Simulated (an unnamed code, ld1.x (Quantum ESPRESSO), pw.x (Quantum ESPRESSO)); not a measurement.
strontium (Sr): does the ultrasoft potential hold in the solid?

```json
{"Element": "strontium", "Generator": "ld1.x (Quantum ESPRESSO) 7.5", "Type": "ultrasoft", "Functional": "PBEsol", "Relativity": "scalar-relativistic", "Frozen core": "[Ar] 3d10", "Valence charge": "10", "Reference configuration": "4s2 4p6 4d1 5s1 5p0", "Partial waves": "4s (bound): rcut 2.35, rcutus 2.80 bohr; 5s (bound): rcut 2.35, rcutus 2.80 bohr; 4p (bound): rcut 2.35, rcutus 2.80 bohr; 5p (bound, empty): rcut 2.35, rcutus 2.80 bohr; 4d (bound): rcut 2.45, rcutus 3.40 bohr; 4d channel at 0.3 Ry: rcut 2.45, rcutus 3.40 bohr", "Local potential": "all-electron potential smoothed inside 3.30 bohr (lloc = -1)", "Core correction": "none", "Augmentation charge": "PSQ, radius 1.75 bohr"}
```

Atomic tests: cutoffs needed: 10 Ry and 18 Ry (the cutoffs (Ry, on a coarse ladder) from which the occupation-weighted sum of valence levels, in a spherical-Bessel basis at the reference potential, stays within 10 and 1 mRy of its value at 400 Ry); ghost test: no extra level below or beside the all-electron valence levels (s, p, d, f tested) (spherical-Bessel basis up to 400 Ry, 20 bohr box); configuration tests: test run stopped at test 1 of 7 (negative rho).

Crystal test: fcc Sr in pw.x 7.5, no spin, 10³ k-points, Fermi–Dirac smearing 0.01 Ry, cutoffs 40/320 Ry. The reference is all-electron LAPW (unnamed code) with the same functional, mesh and smearing; V0 and B0 come from Birch–Murnaghan fits to the pressures at five volumes. Errors are pseudo minus all-electron; Δ is the rms difference of the E(V) curves that follow from these fits, minima aligned, over ±6 % about the mean V0. Mesh and smearing are coarse, so the numbers serve the comparison and aren't converged zero-temperature values; the lattice is a test structure that the element need not adopt.

All-electron: a0 = 5.938 Å (V0 = 52.33 Å³/atom), B0 = 12.4 GPa.

Problem. How far does the potential miss the all-electron equation of state?

Solution. mean pressure error (GPa): +0.31; a0 (Å): 5.982; a0 error (%): +0.76; B0 error (%): +4.3; Δ (meV/atom): 3.3. This is a poor potential for the solid. Atomic configuration tests: test run stopped at test 1 of 7 (negative rho).

| V (Å³/atom) | P all-electron (GPa) | P pseudo (GPa) |
| --- | --- | --- |
| 49.729 | 0.68 | 1.07 |
| 51.037 | 0.32 | 0.67 |
| 52.346 | -0.00 | 0.30 |
| 53.655 | -0.30 | -0.03 |
| 54.963 | -0.56 | -0.33 |

Problem. At the middle volume, how do free energy and pressure move when the wave cutoff is lowered (ecutrho held at 320 Ry)?

Solution.

```tsv
cutoff (Ry)	shift of F (meV/atom)	shift of P (GPa)
18	+13.1	-0.05
24	+4.4	-0.05
32	+0.8	+0.00
```

The run at the middle volume (47 k-points, 12 iterations) took about 26 s on one core of a shared host (Neoverse-N1, 64 threads, 498 GiB, load 22).
